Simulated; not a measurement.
# Na started on an Al site next to Al started in the widest void in wurtzite AlN, 97 atoms, charge 0

All numbers come from an electronic-structure code (PAW, plane waves, no spin–orbit coupling) at the single k point (¼, ¼, ¼) without its symmetry partners. The atoms were relaxed with PBEsol in a fixed cell; other functionals are single points on those atoms unless said otherwise. The valence top and gap of the host come from its small cell on a dense mesh, with the band extrema sought between the mesh points, lined up by the mean potential, PBEsol gap 4.09 eV, r²SCAN gap 4.82 eV.

Cell: a = 9.341 Å, b = 10.787 Å, c = 9.967 Å, α = 90.00°, β = 90.00°, γ = 90.00°.

Nearest atoms after relaxation, from the placed atom (for vacancies from the middle of the vacant sites): N at 2.08 Å, N at 2.12 Å, N at 2.35 Å, Al at 2.39 Å, N at 2.40 Å, Al at 2.71 Å, Al at 2.86 Å, Al at 2.90 Å.

Chemical potentials μ are those of reference phases of the elements at zero temperature by the same functional (the usual solids, diamond for C, grey Sn, and the molecules H2, N2, O2, F2, Cl2, Br2 and S8).

```tsv
functional	E(defect) − E(host) − Σ nμ + q·E_VBM (eV)	monopole (eV)	alignment (eV)	formation energy at E_F = VBM (eV)	moment (μB)	wall time, shared host
PBEsol	8.48	0.00	0.00	8.48	1.0	8.3 s on NVIDIA GB200 (relaxation)
```

(1) Estimate the formation energy and moment that r²SCAN gives on these atoms.

r²SCAN one-electron levels near the gap (the ten most localised at most), from the host's valence top:

```
level (eV)  spin  filling  atoms sharing it  element of the atom with most weight
     -0.16    up     1.00              23.9                                     N
     -0.15  down     1.00              26.8                                     N
     -0.08    up     1.00              21.6                                     N
     -0.07  down     1.00              21.2                                     N
      0.42    up     1.00               5.4                                     N
      0.42  down     1.00               5.4                                     N
      0.82    up     1.00               3.1                                     N
      0.82  down     1.00               3.2                                     N
      3.29    up     1.00               8.2                                    Al
      5.08  down     0.00              12.5                                    Al
```

All elements are taken at their own reference at once; growth conditions shift these energies, within the limits that competing phases set.

One k point and a cell of this size can leave errors of several tenths of an eV in such numbers.

Answers

(1) 8.79 eV at E_F = VBM, moment 1.0 μB.
